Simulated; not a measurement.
# Ti: properties of a relaxed candidate, part 2 of 2

Aim: for this structure of Ti, see whether it has a gap, which orbitals make up the states near it and how charge is shared, tighten the relaxation, compute its phonons and repeat the electronic structure at other levels of theory.

DFT PBE, scalar-relativistic, plane waves, PAW. The steps go on from the part before.

## 5. Linear response at Γ

File input.yaml:

```yaml
crystal:
  lattice:
    - [4.589681715, 0.0, 0.0]
    - [-2.2948408575, 3.9747809604, 0.0]
    - [0.0, 0.0, 2.8294284383]
  atoms:
    - { symbol: Ti, position: [0.0, 0.0, 0.0] }
    - { symbol: Ti, position: [0.3333333333, 0.6666666667, 0.5] }
    - { symbol: Ti, position: [0.6666666667, 0.3333333333, 0.5] }
basis:
  ecutwfc: 420
kpoints:
  mp_grid: { grid: [12, 12, 16] }
hamiltonian:
  xc: pbe
scf:
  occupations: { method: fermi_dirac, width: 0.15 }
output:
  eigenvalues: true
phonons:
  method: dfpt
  eigenvectors: true
```

Launch:

```bash
dft run input.yaml --threads 1 --pin off --max-ram 2560MiB --backend cpu --events-out ev --progress --plain --runs-dir out
```

Standard output:

```text
Warning: RAYON_NUM_THREADS=1 ignored (pool sized by the plan → 1); use --threads N
band count auto-derived: 23 (N_el = 36.0; filled up to band 18; 22 by the electrons, moments and atoms)
zone centre: on kpoints.mp_grid the ground state, and the responses unless they are solved on pairs of k-points, stand on 387 of the mesh's 2304 k-points, reduced under 4 symmetry operations, with k and −k counted as one. Each operation leaves every solved displacement unchanged or reverses it
Engine: dft, aarch64-unknown-linux-gnu
Pseudopotentials: kind: paw
Pseudopotential: Ti, paw, valence charge 12, recommended cutoff 420 eV (normal), Ti.paw
Functional definition: PBE
  parameter kappa = 0.804
  parameter beta = 0.06672455060314922
  exchange = pbe_x(kappa = kappa, mu = beta*pi^2/3)
  correlation = pbe_c(beta = beta)
Crystal: 3 atoms, lattice volume = 51.617 Å³
Basis set: ecut = 420 eV, 987 PW (Γ), exchange–correlation on 64×64×40 points (8 copies of the dense FFT grid, shifted against one another)
Bands: 23, of which v1, the nominal top of the filled ones, is band 18 counted from 1 (17 counted from 0)
Symmetry: 24 space group operations
k-points: 387 of 2304 (irreducible under 4 space group operations, time reversal used)
Non-local potential: Ti, projectors of the file, l = 0: 3, l = 1: 2, l = 2: 3, l = 3: 1
PAW form: soft (Blöchl's): semilocal exchange-correlation on the pseudo side does not see the compensation charge
PAW one-centre angular grid: Ti, 590 points (default); XC on 64 Gauss nodes
Initial density: superposition of atomic densities (neutral atoms: chi_scale 0, normalization atom), corrected by the library's trained network
Initial wavefunctions: pseudopotential atomic-orbital guess
Functional: x = pbe(κ = 0.804, μ = 0.2195149727645171), c = pbe(β = 0.06672455060314922)
SCF iter   1: F=—  HF=-7499.143170 eV  |F-HF|=—  |Δ(HF+E_count)|=         —  Δρ=8.42e-3  dr2=4.15e-2  ethr=1.77e-3  ⟨swp⟩=4.7  Hψ=70169  notcnv=0
automatic band count: the SCF goes on with 28 bands, as 23 were too few: they end inside the smearing window of the response
preconditioner: auto → none  [metal: Δε(μ)=0.008 eV  Ē_g=3.674 eV  σ=0.150 eV  W_gap=0.01  n_scr=8 (ndim 8)  ℏωp=17.9 eV  f_vac=0.000  D(μ)=3.28/eV (n_scr^D=32)  sad-step TF]
SCF iter   2: F=—  HF=-7499.137710 eV  |F-HF|=—  |Δ(HF+E_count)|=   5.46e-3  Δρ=5.08e-3  dr2=1.91e-2  ethr=1.15e-4  ⟨swp⟩=1.0  Hψ=13932  notcnv=0
SCF iter   3: F=—  HF=-7499.135475 eV  |F-HF|=—  |Δ(HF+E_count)|=   2.24e-3  Δρ=7.04e-4  dr2=3.72e-4  ethr=5.30e-5  ⟨swp⟩=1.1  Hψ=10887  notcnv=0
SCF iter   4: F=—  HF=-7499.135428 eV  |F-HF|=—  |Δ(HF+E_count)|=   4.71e-5  Δρ=1.09e-4  dr2=5.30e-6  ethr=1.03e-6  ⟨swp⟩=1.7  Hψ=11845  notcnv=0
SCF iter   5: F=—  HF=-7499.135428 eV  |F-HF|=—  |Δ(HF+E_count)|=   1.61e-7  Δρ=3.56e-5  dr2=5.77e-7  ethr=1.47e-8  ⟨swp⟩=2.6  Hψ=18618  notcnv=0
SCF iter   6: F=—  HF=-7499.135428 eV  |F-HF|=—  |Δ(HF+E_count)|=   2.18e-7  Δρ=3.44e-6  dr2=4.30e-9  ethr=1.60e-9  ⟨swp⟩=2.0  Hψ=18022  notcnv=0
SCF iter   7: F=—  HF=-7499.135428 eV  |F-HF|=—  |Δ(HF+E_count)|=  2.22e-10  Δρ=7.45e-7  dr2=3.62e-10  ethr=1.19e-11  ⟨swp⟩=2.6  Hψ=19339  notcnv=0
SCF iter   8: F=-7499.135428 eV  HF=-7499.135428 eV  |F-HF|=4.55e-12  |Δ(HF+E_count)|=  3.09e-11  Δρ=1.38e-7  dr2=8.46e-12  ethr=1.00e-12  ⟨swp⟩=3.5  Hψ=41615  notcnv=0
the search or the solves at the SCF's close seem to have found levels that the self-consistency loop had missed (the run counts 2). By its estimate they hold under 1e-12 electrons; where the run keeps them, the occupations were computed again with them
SCF 1 converged in 8 iterations: F = -7499.135428 eV  dr2 = 8.46e-12
DFPT response loops at Γ: preconditioner auto → Kerker (q_TF=auto, 2.569 Å⁻¹) (partly filled bands, converged f_vac=0.000); β = 1.00, the filter's whole step (`scf.mixing.beta` (0.50) is not read by the response loops under this deck's `scf.mixing.preconditioner`; to damp them name `kerker` or `kerker_dos`, under which they read `scf.mixing.beta`, and type it under 1.00, their step now; both keys bind the ground state too); Broyden in place of MSR1
SCF converged after 8 iterations
Free energy (F): -7499.135428 eV
Harris-Foulkes:  -7499.135428 eV  (|F-HF|=4.55e-12)
Internal energy: -7498.869660 eV  (E = F + TS)
E sigma→0 (E₀):  -7499.002544 eV
Entropy (-TS):   -0.265768 eV (-88.589 meV/atom)
Fermi energy:    13.385291 eV
--- Per-component energies (eV) ---
  E_band       = -467.634054
  E_kinetic    = 817.962072
  E_local      = -2433.343378  (includes V_loc(G=0)·N_el)
  E_nonlocal   = 24.711825
  E_hartree    = 1001.161178
  E_xc         = -292.570922
  E_vxc        = -366.049429  (∫ρ·V_xc dr)
  E_paw        = -3143.118621  (= ΣΔE_a)
  E_vpaw       = -513.237851  (= ΣTr[D̂ρ^β])
  E_aug_tail   = 0.000370  (compensation charges beyond the density's cutoff)
  E_ewald      = -3473.672183
  E_smearing   = -0.265768  (= −TS)
  E_closure    = -0.000000  (closes the sum)
  Σ components = -7499.135428   (vs F -7499.135428, Δ=0.00e0)
--- Band table (eV; the first three rows and the last of 387) ---
  k-point 0: bands = ["-43.3874", "-43.1738", "-43.0171", "-19.7107", "-19.7107", "-19.6541", "-19.6541", "-19.3498", "-19.1748", "-19.1032", "-19.0690", "-19.0690", "7.3399", "11.4930", "12.7159", "12.7159", "12.7922", "12.7922", "13.3684", "14.0894", "14.7127", "14.7127", "15.2660", "15.2660", "15.3382", "15.3382", "17.1496", "17.1496"]
  k-point 1: bands = ["-43.3847", "-43.1722", "-43.0151", "-19.7069", "-19.7069", "-19.6517", "-19.6517", "-19.3660", "-19.1944", "-19.1196", "-19.0693", "-19.0693", "7.4289", "11.5631", "12.6583", "12.6583", "12.7513", "12.7513", "13.4853", "14.1652", "14.6779", "14.6779", "15.2491", "15.2491", "15.4067", "15.4067", "17.1094", "17.1094"]
  k-point 2: bands = ["-43.3771", "-43.1677", "-43.0094", "-19.6959", "-19.6959", "-19.6451", "-19.6451", "-19.4118", "-19.2501", "-19.1661", "-19.0704", "-19.0704", "7.6904", "11.7568", "12.4959", "12.4959", "12.6369", "12.6369", "13.8289", "14.3911", "14.6191", "14.6191", "15.1929", "15.1929", "15.5643", "15.5643", "17.0138", "17.0138"]
  k-point 386: bands = ["-43.3154", "-43.0774", "-43.0208", "-19.8609", "-19.7669", "-19.6782", "-19.5478", "-19.5078", "-19.4749", "-19.4376", "-19.2283", "-19.0218", "10.8849", "11.4602", "12.0122", "12.3508", "12.3586", "12.6075", "13.7865", "14.1533", "14.3137", "14.8577", "15.4721", "15.7917", "16.7888", "17.0618", "17.5072", "17.8659"]
--- Phonons (Γ-DFPT): 4 representative perturbations + reference, on 387 of 2304 k-points (Σ response iterations 12) ---
  k mesh reduced under 4 symmetry operations, with k and −k counted as one. Each operation leaves every solved displacement unchanged or reverses it
  ASR residual: 2.989e-3 → 0.000e0 eV/Å²; symmetrization residual: 5.201e-6 eV/Å²
  ASR residual per site (eV/Å²): 2.99e-3 1.89e-3 1.89e-3
  Γ frequencies (cm⁻¹): 0.00 0.00 0.00 119.47 160.27 160.27 187.66 187.66 212.06
  non-analytic LO–TO correction: not included (Born effective charges unavailable; polar crystals: no LO–TO splitting at Γ)
```

Wall time 3.7 min (1 thread of Arm Neoverse V2, shared host); peak memory 1.7 GiB.

The optical modes at Γ, the three translations left out (i: imaginary):

| cm⁻¹ | meV | modes |
| --- | --- | --- |
| 119 | 14.8 | 1 |
| 160 | 19.9 | 2 |
| 188 | 23.3 | 2 |
| 212 | 26.3 | 1 |

Displacements in the lowest optical mode (119 cm⁻¹), eigenvector over the root of the mass, scaled so that the longest move is 1.

| atom | x | y | z |
| --- | --- | --- | --- |
| Ti1 | 0.00 | 0.00 | 0.00 |
| Ti2 | 0.00 | 0.00 | 1.00 |
| Ti3 | 0.00 | 0.00 | -1.00 |

Displacements in the highest mode (212 cm⁻¹), eigenvector over the root of the mass, scaled so that the longest move is 1.

| atom | x | y | z |
| --- | --- | --- | --- |
| Ti1 | 0.00 | 0.00 | 1.00 |
| Ti2 | 0.00 | 0.00 | -0.50 |
| Ti3 | 0.00 | 0.00 | -0.50 |

## 6. Level of theory: r2SCAN

File input.yaml:

```yaml
crystal:
  lattice:
    - [4.5794527347, 0.0, 0.0]
    - [-2.2897263674, 3.9659224037, 0.0]
    - [0.0, 0.0, 2.8317110162]
  atoms:
    - { symbol: Ti, position: [0.0, 0.0, 0.0] }
    - { symbol: Ti, position: [0.3333333333, 0.6666666667, 0.5] }
    - { symbol: Ti, position: [0.6666666667, 0.3333333333, 0.5] }
basis:
  ecutwfc: 500
kpoints:
  mp_grid: { grid: [12, 12, 16] }
  band_path:
    path:
      - [[0.0, 0.0, 0.0], [0.5, 0.0, 0.0], [0.33333333, 0.33333333, 0.0], [0.0, 0.0, 0.0], [0.0, 0.0, 0.5], [0.5, 0.0, 0.5], [0.33333333, 0.33333333, 0.5], [0.0, 0.0, 0.5]]
      - [[0.5, 0.0, 0.5], [0.5, 0.0, 0.0]]
      - [[0.33333333, 0.33333333, 0.5], [0.33333333, 0.33333333, 0.0]]
    npoints: 14
hamiltonian:
  xc: r2scan
scf:
  occupations: { method: gaussian, width: 0.1 }
  n_extra_bands: 7
output:
  forces: true
  stress: true
  eigenvalues: true
  populations: true
  dos: { projected: true, de: 0.02, nscf_kmesh: { grid: [15, 15, 20] } }
  bader: true
  write_density: true
  write_potential: true
  elf: true
  volumetric_format: npy
```

Launch:

```bash
dft run input.yaml --threads 1 --pin off --max-ram 2560MiB --backend cpu --events-out ev --progress --plain --runs-dir out
```

Standard output:

```text
Warning: RAYON_NUM_THREADS=1 ignored (pool sized by the plan → 1); use --threads N
scf.n_extra_bands = 7 over 18 filled bands (N_el = 36.0): the run solves 25 bands
Engine: dft, aarch64-unknown-linux-gnu
Pseudopotentials: kind: paw
Pseudopotential: Ti, paw, valence charge 12, recommended cutoff 500 eV (meta_gga), Ti.paw
Functional definition: r2SCAN
  parameter k0 = 0.174
  parameter k1 = 0.065
  parameter a1 = 4.9479
  exchange = r2scan_x(k0 = k0, k1 = k1, a1 = a1)
  correlation = r2scan_c
Crystal: 3 atoms, lattice volume = 51.429 Å³
Basis set: ecut = 500 eV, 1313 PW (Γ), exchange–correlation on 144×144×96 points (64 copies of the dense FFT grid, shifted against one another)
Bands: 25, of which v1, the nominal top of the filled ones, is band 18 counted from 1 (17 counted from 0)
Symmetry: 24 space group operations
Space group: P6/mmm (ITA 191), of the structure as read, at distance tolerance 3.7e-5 Å
k-points: 171 of 2304
Non-local potential: Ti, projectors of the file, l = 0: 3, l = 1: 2, l = 2: 3, l = 3: 1
PAW form: soft (Blöchl's): semilocal exchange-correlation on the pseudo side does not see the compensation charge
PAW frozen core: Ti, regenerated for the run's functional (the file was generated under x = pbe(κ = 0.804, μ = 0.2195149727645171), c = pbe(β = 0.06672455060314922))
PAW one-centre angular grid: Ti, 590 points (default); XC on 160 Gauss nodes
Initial density: superposition of atomic densities (neutral atoms: chi_scale 0, normalization atom), corrected by the library's trained network
Initial wavefunctions: pseudopotential atomic-orbital guess
Functional: x = r2scan, c = r2scan; τ floored in thin density (d = 2e-4 eV/Å³)
SCF iter   1: F=—  HF=-7513.110055 eV  |F-HF|=—  |Δ(HF+E_count)|=         —  Δρ=1.95e-2  dr2=1.94e-1  dr2_τ=2.69e-2  ethr=1.77e-3  ⟨swp⟩=4.0  Hψ=15143  notcnv=0
preconditioner: auto → none  [metal: Δε(μ)=0.004 eV  Ē_g=3.453 eV  σ=0.100 eV  W_gap=0.02  n_scr=8 (ndim 8)  ℏωp=17.9 eV  f_vac=0.000  D(μ)=1.96/eV (n_scr^D=8)  sad-step TF]
SCF iter   2: F=—  HF=-7513.168143 eV  |F-HF|=—  |Δ(HF+E_count)|=   5.81e-2  Δρ=1.00e-2  dr2=8.52e-2  dr2_τ=4.66e-3  ethr=5.38e-4  ⟨swp⟩=2.3  Hψ=8985  notcnv=0  defer=288
SCF iter   3: F=—  HF=-7513.276495 eV  |F-HF|=—  |Δ(HF+E_count)|=   1.08e-1  Δρ=3.61e-2  dr2=1.44e0  dr2_τ=3.85e-2  ethr=2.37e-4  ⟨swp⟩=3.4  Hψ=8131  notcnv=0  defer=288  recentre
SCF iter   4: F=—  HF=-7513.161956 eV  |F-HF|=—  |Δ(HF+E_count)|=   1.15e-1  Δρ=2.75e-3  dr2=2.13e-3  dr2_τ=3.04e-4  ethr=2.37e-4  ⟨swp⟩=2.3  Hψ=6296  notcnv=0  defer=287
SCF iter   5: F=—  HF=-7513.164123 eV  |F-HF|=—  |Δ(HF+E_count)|=   2.17e-3  Δρ=2.12e-3  dr2=4.92e-3  dr2_τ=1.30e-4  ethr=5.92e-6  ⟨swp⟩=2.0  Hψ=8123  notcnv=0  defer=278
SCF iter   6: F=—  HF=-7513.163839 eV  |F-HF|=—  |Δ(HF+E_count)|=   2.84e-4  Δρ=2.63e-4  dr2=1.59e-5  dr2_τ=1.80e-6  ethr=5.92e-6  ⟨swp⟩=2.0  Hψ=4730  notcnv=0  defer=278
SCF iter   7: F=—  HF=-7513.163855 eV  |F-HF|=—  |Δ(HF+E_count)|=   1.69e-5  Δρ=1.51e-4  dr2=2.26e-5  dr2_τ=5.13e-7  ethr=4.42e-8  ⟨swp⟩=2.0  Hψ=7206  notcnv=0  defer=278
SCF iter   8: F=—  HF=-7513.163854 eV  |F-HF|=—  |Δ(HF+E_count)|=   1.47e-6  Δρ=2.41e-5  dr2=6.56e-7  dr2_τ=1.51e-8  ethr=4.42e-8  ⟨swp⟩=2.0  Hψ=4572  notcnv=0  defer=278
SCF iter   9: F=-7513.163854 eV  HF=-7513.163854 eV  |F-HF|=3.85e-9  |Δ(HF+E_count)|=   4.63e-8  Δρ=2.72e-6  dr2=5.31e-9  dr2_τ=2.27e-10  ethr=2.78e-10  ⟨swp⟩=9.0  Hψ=23802  notcnv=0
SCF 1 converged in 9 iterations: F = -7513.163854 eV  dr2 = 5.31e-9
NSCF: frozen V_eff on 129 k-points
NSCF: frozen V_eff on 297 k-points
SCF converged after 9 iterations
Free energy (F): -7513.163854 eV
Harris-Foulkes:  -7513.163854 eV  (|F-HF|=3.85e-9)
Internal energy: -7513.152509 eV  (E = F + TS)
E sigma→0 (E₀):  -7513.158181 eV
Entropy (-TS):   -0.011345 eV (-3.782 meV/atom)
Fermi energy:    13.504224 eV
--- Per-component energies (eV) ---
  E_band       = -506.353238
  E_kinetic    = 817.774368
  E_local      = -2416.200625  (includes V_loc(G=0)·N_el)
  E_nonlocal   = 22.093705
  E_hartree    = 990.809003
  E_xc         = -278.760165
  E_vxc        = -398.398267  (∫ρ·V_xc dr)
  E_paw        = -3170.336613  (= ΣΔE_a)
  E_vpaw       = -540.609724  (= ΣTr[D̂ρ^β])
  E_aug_tail   = 0.000281  (compensation charges beyond the density's cutoff)
  E_vtau       = 27.368443  (kinetic-family band-sum trace: ∫τ·v_τ [+ j·A + Jᵃ·Aᵃ] dr)
  E_ewald      = -3477.772092
  E_core_change = -0.760371  (= ΣΔE_core)
  E_smearing   = -0.011345  (= −TS)
  E_closure    = 0.000000  (closes the sum)
  Σ components = -7513.163854   (vs F -7513.163854, Δ=0.00e0)
--- Forces (eV/Å), atoms counted from 1 ---
  atom   1  Ti     0.00000000     0.00000000     0.00000000
  atom   2  Ti     0.00000000     0.00000000     0.00000000
  atom   3  Ti    -0.00000000    -0.00000000     0.00000000
  max |Σ_I F_I| component: 5.55e-17 eV/Å
--- Stress (GPa, compression-positive) ---
       -0.839230       0.000000       0.000000
        0.000000      -0.839230       0.000000
        0.000000       0.000000      -0.945495
  P = ⅓ Tr σ = -0.8747 GPa (-8.747 kbar)
--- Band table (eV; the first three rows and the last of 171) ---
  k-point 0: bands = ["-45.7909", "-45.5379", "-45.3742", "-21.0420", "-21.0420", "-20.9626", "-20.9626", "-20.6746", "-20.4644", "-20.3800", "-20.3623", "-20.3623", "6.9630", "11.4880", "12.7129", "12.7129", "12.7340", "12.7340", "13.5211", "14.3111", "14.9269", "14.9269", "15.4405", "15.4405", "15.5759"]
  k-point 1: bands = ["-45.7883", "-45.5362", "-45.3722", "-21.0380", "-21.0380", "-20.9602", "-20.9602", "-20.6910", "-20.4845", "-20.3966", "-20.3627", "-20.3627", "7.0560", "11.5574", "12.6721", "12.6721", "12.6740", "12.6740", "13.6408", "14.3884", "14.8927", "14.8927", "15.4243", "15.4243", "15.6456"]
  k-point 2: bands = ["-45.7806", "-45.5316", "-45.3664", "-21.0265", "-21.0265", "-20.9532", "-20.9532", "-20.7376", "-20.5413", "-20.4437", "-20.3639", "-20.3639", "7.3296", "11.7484", "12.5053", "12.5053", "12.5577", "12.5577", "13.9926", "14.6186", "14.8348", "14.8348", "15.3701", "15.3701", "15.8075"]
  k-point 170: bands = ["-45.7192", "-45.4084", "-45.4084", "-21.2260", "-21.0482", "-21.0482", "-20.8286", "-20.7795", "-20.7795", "-20.6404", "-20.6404", "-20.3003", "10.7241", "11.9596", "11.9596", "12.2486", "12.2486", "12.4358", "14.2188", "14.2188", "14.3835", "14.3835", "15.7836", "16.3158", "16.9964"]
--- Löwdin populations: 3 sites ---
  site symbol       q [e]
     0     Ti     11.7145
     1     Ti     11.9025
     2     Ti     11.9025
  spilling = 0.013348 (of n_electrons = 36.000000)
--- Bader charges: 3 sites ---
  site symbol  charge [e]  shift [e] shared [e]
     0     Ti      0.6702     0.0000     0.6081
     1     Ti     -0.2315     0.0000    -0.3040
     2     Ti     -0.2315     0.0000    -0.3040
  maxima off the nuclei: 3, with 0.2071 electrons
  on the straight line to a nucleus their density falls by 1.8e-3 of itself; PAW files or a low cutoff
  can make one that falls by little (a run on other files and one at a higher cutoff tell): if they did, read the shared
  charge, to which what the maxima have on the atom's side is counted
  estimated error of the sums over rays = 9.3e-4 e
```

Run time: 68 s. Hardware: 1 thread of Arm Neoverse V2, shared host; peak memory 0.64 GiB.

Site by site:

| atom | Löwdin electrons |
| --- | --- |
| Ti1 | 11.71 |
| Ti2 | 11.90 |
| Ti3 | 11.90 |

The Löwdin counts miss 0.48 of the 36 electrons, which the atomic orbitals do not span, so they are no charges.

From bands.tsv, the levels nearest the Fermi level at the path's corners, in eV from the Fermi level:

```
point  band 15  band 16  band 17  band 18  band 19  band 20  band 21  band 22
    Γ    -0.79    -0.79    -0.77    -0.77     0.02     0.81     1.42     1.42
    M    -2.75    -0.42    -0.35    -0.34     0.09     0.62     0.92     1.15
    K    -3.38    -0.27    -0.27    -0.11     0.19     0.31     0.31     1.66
    Γ    -0.79    -0.79    -0.77    -0.77     0.02     0.81     1.42     1.42
    A    -2.18    -1.99    -1.77    -1.77     1.13     1.13     1.37     1.37
    L    -1.80    -1.26    -0.85    -0.75     0.45     0.90     0.91     1.14
    H    -1.54    -1.26    -1.26    -1.07     0.71     0.71     0.88     0.88
    A    -2.18    -1.99    -1.77    -1.77     1.13     1.13     1.37     1.37
    L    -1.80    -1.26    -0.85    -0.75     0.45     0.90     0.91     1.14
    M    -2.75    -0.42    -0.35    -0.34     0.09     0.62     0.92     1.15
    H    -1.54    -1.26    -1.26    -1.07     0.71     0.71     0.88     0.88
    K    -3.38    -0.27    -0.27    -0.11     0.19     0.31     0.31     1.66
```

States per cell in windows of 1 eV, from dos.tsv and pdos.tsv (zero at the Fermi level):

```csv
from,to,total,Ti 4s,Ti 3d
-6,-5,0.28,0.24,0.00
-5,-4,0.51,0.42,0.04
-4,-3,0.89,0.61,0.24
-3,-2,2.57,0.75,1.74
-2,-1,3.96,0.24,3.53
-1,0,3.71,0.14,3.27
0,1,4.34,0.17,3.96
1,2,5.27,0.11,4.97
```

The solved bands begin to run out at 2.1 eV, so nothing above is shown.

A further 24 or so states lie below the table's range.

Density in a lattice plane of the grid's cell (edges 4.58 and 4.58 Å, at 0.500 of the third edge), which holds Ti.

Ten even steps from '0' (0.19 e/Å³) to '9' (9.89 e/Å³):
```
000000000000000000000000
000000000000000000000000
000000000111000000000000
000000013443100000000000
000000257774200000000000
000002589974200000000000
000014799963100000000000
000025788631000000000000
000024554210000000000000
000012221000000012221000
000000000000001245542000
000000000000013688752000
000000000000136999741000
000000000000247998520000
000000000000247775200000
000000000000134431000000
000000000000011100000000
000000000000000000000000
000000000000000000000000
000000000000000000000000
```
Columns run along the first of these edges and rows up along the second, over one cell in 24 and 20 even steps from the bottom left corner. Atoms in the plane (fractional): Ti at (0.33, 0.67), Ti at (0.67, 0.33).

ELF in the same plane.

Ten even steps from ' ' (0.05) to '@' (0.68):
```
..--++##@@@@%%**==::..    ..::==##@@@@%%##==::..
==++##%%@@##++--::::::::::..::--**%%@@%%**++----
##%%@@%%**==::--==**####++--::--++%%@@%%##**++**
@@@@%%**--::==##%%@@@@@@##==::--**%%@@@@%%%%%%%%
@@@@**--::++%%%%**++##%%%%++::--**@@@@@@@@@@@@@@
%%##--::==%%%%==....++%%##==::==##@@@@%%%%%%%%@@
**--..--##@@++..  --##%%++::::==****++====++++**
--....==%%@@**--==##%%**::..::----::::::::::::--
..  ..++%%@@%%%%%%%%++::........::--====--::....
    ..--**##%%##**==::      ::==**##%%##**--..  
......::--====--::........::++%%%%%%%%@@%%++..  
----::::::::::::----::..::**%%##==--**@@%%==....
****++++====++****==::::++%%##--  ..++@@##--..--
%%@@%%%%%%%%@@@@##==::==##%%++....==%%%%==::--##
@@@@@@@@@@@@@@@@**--::++%%%%##++**%%%%++::--**@@
@@%%%%%%%%@@@@%%**--::==##@@@@@@%%##==::--**%%@@
##**++**##%%@@%%++--::--++####**==--::==**%%@@%%
==----++**%%@@%%**--::..::::::::::--++##@@%%##++
....::==##%%@@@@##==::..    ..::==**%%@@@@##++--
....--++##@@@@@@##==::..  ..::==##@@@@@@##++--..
```
Columns run along the first of these edges and rows up along the second, over one cell in 24 and 20 even steps from the bottom left corner. Atoms in the plane (fractional): Ti at (0.33, 0.67), Ti at (0.67, 0.33).

Both are smooth fields of the valence electrons: close to the nuclei they are not physical.

Maxima of ELF outside the ion cores: 0.80 between the atoms, 1.9 Å from Ti.

## 7. The levels side by side

| level | gap (eV) | pressure (GPa) | CPU time | against the first |
| --- | --- | --- | --- | --- |
| PBE | 0.00 | 0.0 | 32 s | × 1 |
| r2SCAN | 0.00 | -0.9 | 68 s | × 2.1 |

All at the geometry relaxed with the first.

## 8. What came out

What follows sums up all 2 parts.

| quantity | value |
| --- | --- |
| gap | none (metal) |
| states at the Fermi level | 2.33 per eV per cell |
| Bader charges | Ti -0.25 to +0.49 e |
| optical modes at Γ | 119 to 212 cm⁻¹ |
| gap (r2SCAN) | none (metal) |
| states at the Fermi level (r2SCAN) | 1.80 per eV per cell |

In words: There is no gap at this level. Of the projected weight within 0.25 eV of the Fermi level, the largest part is Ti 3d (94 %). No zone-centre mode is imaginary. That tests stability at Γ alone. All levels find a metal. At this fixed cell r2SCAN gives -0.9 GPa, so it would relax to a smaller volume. r2SCAN cost 2.1 times the CPU time of PBE on a shared host. For a metal these values are sensitive to the k mesh.
